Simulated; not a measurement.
# F started midway between two neighbours in zincblende InAs, 65 atoms, charge −1

All numbers come from an electronic-structure code (PAW, plane waves, no spin–orbit coupling) at the single k point (¼, ¼, ¼) without its symmetry partners. The atoms were relaxed with PBEsol in a fixed cell; other functionals are single points on those atoms unless said otherwise. The valence top and gap of the host come from its small cell on a dense mesh, with the band extrema sought between the mesh points, lined up by the mean potential, PBEsol gap 0.00 eV, r²SCAN gap 0.14 eV. The charge correction uses an assumed dielectric constant of 15.1.

Cell: a = 12.175 Å, b = 12.175 Å, c = 12.175 Å, α = 90.00°, β = 90.00°, γ = 90.00°.

Nearest atoms after relaxation, from the placed atom (for vacancies from the middle of the vacant sites): In at 2.39 Å, In at 2.48 Å, In at 2.49 Å, In at 2.49 Å, As at 3.11 Å, As at 3.11 Å, As at 3.12 Å, As at 3.13 Å.

Chemical potentials μ are those of reference phases of the elements at zero temperature by the same functional (the usual solids, diamond for C, grey Sn, and the molecules H2, N2, O2, F2, Cl2, Br2 and S8).

```
functional  E(defect) − E(host) − Σ nμ + q·E_VBM (eV)  monopole (eV)  alignment (eV)  formation energy at E_F = VBM (eV)  moment (μB)            wall time, shared host
    PBEsol                                      -2.31           0.11           -0.06                               -2.26  0 (no spin)  72 s on NVIDIA H100 (relaxation)
```

Question: Estimate the formation energy and moment that r²SCAN gives on these atoms.

Answer: -2.34 eV at E_F = VBM (-2.39 eV before the monopole term 0.11 eV and the alignment -0.06 eV), moment 0 (no spin).

Question: How does the monopole term follow by hand for this cubic cell?

Answer: q²·α·e²/(4πε₀)/(2εL) with the Madelung constant α = 2.837 and e²/4πε₀ = 14.40 eV·Å: 1 × 2.837 × 14.40 / (2 × 15.1 × 12.175) = 0.11 eV.

r²SCAN one-electron levels near the gap (the ten most localised at most), from the host's valence top, not corrected for the charge's images:

```csv
level (eV),spin,filling,atoms sharing it,element of the atom with most weight
-0.20,both,2.00,48.5,spread
-0.20,both,2.00,48.5,spread
```

All elements are taken at their own reference at once; growth conditions shift these energies, within the limits that competing phases set.

One k point and a cell of this size can leave errors of several tenths of an eV in such numbers.

The fluorine has left its starting point between an In and an As atom: its four closest neighbours are now all In, at 2.39 to 2.49 Å, with As no nearer than 3.11 Å. This is what electrostatics favours for a fluoride-like ion, drawn to the electropositive In and repelled by the anionic As. The In–F contacts are long for normal bonds, which suggests weak, shared ionic contacts.

The negative formation energies, -2.26 eV with PBEsol and -2.34 eV with r²SCAN, probably reflect fluorine's strong electron affinity and the weak bond of the F2 reference. They don't imply spontaneous uptake, since precipitation of indium fluoride would cap the fluorine chemical potential well below that reference.

The listed levels are spread over the host and show no distinct fluorine state, as expected for deep-lying F 2p orbitals. PBEsol's vanishing gap contradicts the known semiconducting nature of InAs and is probably the usual semilocal gap underestimate. With only one charge state computed, no acceptor level follows.
